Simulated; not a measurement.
Input

```yaml
crystal:
  lattice:
    - [0.0, 1.7062696208, 1.7062696208]
    - [1.7062696208, 0.0, 1.7062696208]
    - [1.7062696208, 1.7062696208, 0.0]
  atoms:
    - { symbol: Fe, position: [0.0, 0.0, 0.0] }
hamiltonian:
  xc: r2scan
  pseudopotentials:
    kind: paw
    paw:
      Fe: "pseudopotentials/Fe.paw"
basis:
  ecutwfc: 500
  fft_grid_basis: typed
kpoints:
  mp_grid: { grid: [26, 26, 26], shift: [0, 0, 0] }
magnetization:
  spin_polarized: false
scf:
  occupations: { method: fermi_dirac, width: 0.1 }
output:
  write_density: true
  write_potential: true
  elf: true
  volumetric_format: npy
```

and its output:

```
Engine: dft, x86_64-unknown-linux-gnu
Pseudopotentials: kind: paw
Pseudopotential: Fe, paw, valence charge 16, recommended cutoff 500 eV (meta_gga) 
Functional definition: r2SCAN
  parameter k0 = 0.174
  parameter k1 = 0.065
  parameter a1 = 4.9479
  exchange = r2scan_x(k0 = k0, k1 = k1, a1 = a1)
  correlation = r2scan_c
Crystal: 1 atoms, lattice volume = 9.935 Å³
Basis set: ecut = 500 eV, 259 PW (Γ), exchange–correlation on 72×72×72 points (64 copies of the dense FFT grid, shifted against one another)
Bands: 12, of which v1, the nominal top of the filled ones, is band 8 counted from 1 (7 counted from 0)
Symmetry: 48 space group operations
Space group: Fm-3m (ITA 225), of the structure as read, at distance tolerance 2.1e-5 Å
k-points: 511 of 17576
Non-local potential: Fe, projectors of the file, l = 0: 3, l = 1: 2, l = 2: 3, l = 3: 1
PAW form: soft (Blöchl's): semilocal exchange-correlation on the pseudo side does not see the compensation charge
PAW frozen core: Fe, regenerated for the run's functional (the file was generated under x = pbe(κ = 0.804, μ = 0.2195149727645171), c = pbe(β = 0.06672455060314922))
PAW one-centre angular grid: Fe, 590 points (default); XC on 160 Gauss nodes
Initial density: superposition of atomic densities (neutral atoms: chi_scale 0, normalization atom), corrected by the library's trained network
Initial wavefunctions: pseudopotential atomic-orbital guess
Functional: x = r2scan, c = r2scan; τ floored in thin density (d = 2e-4 eV/Å³)
SCF iter   1: F=—  HF=-4485.123174 eV  |F-HF|=—  |Δ(HF+E_count)|=         —  Δρ=1.01e-2  dr2=6.48e-3  dr2_τ=4.90e-2  ethr=1.77e-3  ⟨swp⟩=5.0  Hψ=32786  notcnv=0
SCF iter   2: F=—  HF=-4485.177941 eV  |F-HF|=—  |Δ(HF+E_count)|=   5.48e-2  Δρ=1.76e-2  dr2=1.76e-2  dr2_τ=1.39e-4  ethr=4.05e-5  ⟨swp⟩=2.4  Hψ=16078  notcnv=0
SCF iter   3: F=—  HF=-4485.174186 eV  |F-HF|=—  |Δ(HF+E_count)|=   3.76e-3  Δρ=2.95e-3  dr2=3.90e-4  dr2_τ=2.14e-5  ethr=4.05e-5  ⟨swp⟩=2.7  Hψ=11564  notcnv=0
SCF iter   4: F=—  HF=-4485.174331 eV  |F-HF|=—  |Δ(HF+E_count)|=   1.46e-4  Δρ=1.49e-3  dr2=1.40e-4  dr2_τ=8.48e-7  ethr=2.44e-6  ⟨swp⟩=2.2  Hψ=8800  notcnv=0
SCF iter   5: F=—  HF=-4485.174302 eV  |F-HF|=—  |Δ(HF+E_count)|=   2.98e-5  Δρ=1.35e-4  dr2=1.11e-6  dr2_τ=7.57e-8  ethr=8.74e-7  ⟨swp⟩=2.7  Hψ=8570  notcnv=0
SCF iter   6: F=—  HF=-4485.174298 eV  |F-HF|=—  |Δ(HF+E_count)|=   3.71e-6  Δρ=5.06e-5  dr2=1.36e-7  dr2_τ=2.87e-9  ethr=6.92e-9  ⟨swp⟩=2.3  Hψ=10029  notcnv=0
SCF iter   7: F=-4485.174298 eV  HF=-4485.174298 eV  |F-HF|=1.43e-8  |Δ(HF+E_count)|=   1.62e-8  Δρ=1.74e-5  dr2=1.75e-8  dr2_τ=8.03e-10  ethr=6.25e-10  ⟨swp⟩=3.4  Hψ=19754  notcnv=0
SCF 1 converged in 7 iterations: F = -4485.174298 eV  dr2 = 1.75e-8
SCF converged after 7 iterations
Free energy (F): -4485.174298 eV
Harris-Foulkes:  -4485.174298 eV  (|F-HF|=1.43e-8)
Internal energy: -4485.122390 eV  (E = F + TS)
E sigma→0 (E₀):  -4485.148344 eV
Entropy (-TS):   -0.051908 eV (-51.908 meV/atom)
Fermi energy:    21.495144 eV
--- Per-component energies (eV) ---
  E_band       = -188.666385
  E_kinetic    = 356.196562
  E_local      = -1894.548158  (includes V_loc(G=0)·N_el)
  E_nonlocal   = 215.544882
  E_hartree    = 804.300432
  E_xc         = -115.167373
  E_vxc        = -171.183614  (∫ρ·V_xc dr)
  E_paw        = -1374.818869  (= ΣΔE_a)
  E_vpaw       = -315.671100  (= ΣTr[D̂ρ^β])
  E_aug_tail   = 0.000282  (compensation charges beyond the density's cutoff)
  E_vtau       = 12.401536  (kinetic-family band-sum trace: ∫τ·v_τ [+ j·A + Jᵃ·Aᵃ] dr)
  E_ewald      = -2476.340672
  E_core_change = -0.289475  (= ΣΔE_core)
  E_smearing   = -0.051908  (= −TS)
  E_closure    = 0.000000  (closes the sum)
  Σ components = -4485.174298   (vs F -4485.174298, Δ=0.00e0)
--- Band table (eV; the first three rows and the last of 511) ---
  k-point 0: bands = ["-69.0044", "-33.2926", "-33.2926", "-33.2926", "11.8761", "19.7518", "19.7518", "19.7518", "21.4149", "21.4149", "45.0524", "51.3819"]
  k-point 1: bands = ["-69.0024", "-33.3029", "-33.2939", "-33.2939", "11.9444", "19.7244", "19.7721", "19.7721", "21.4045", "21.4045", "45.0226", "50.5257"]
  k-point 2: bands = ["-68.9966", "-33.3332", "-33.2978", "-33.2978", "12.1471", "19.6462", "19.8294", "19.8294", "21.3774", "21.3774", "44.8641", "48.9440"]
  k-point 510: bands = ["-68.8254", "-33.7644", "-33.7161", "-33.5469", "17.2968", "18.3943", "18.9237", "21.2662", "22.9062", "30.9108", "32.1895", "33.8231"]
```

Command:

```sh
dft run input.yaml --threads 1 --pin off --max-ram 3584MiB --backend cpu --events-out ev --progress --plain --runs-dir out
```

On 1 thread of Intel(R) Xeon(R) Platinum 8259CL CPU @ 2.50GHz (Skylake/Cascade Lake) (shared host) this took about 11 s of wall time and 11 s of CPU time.
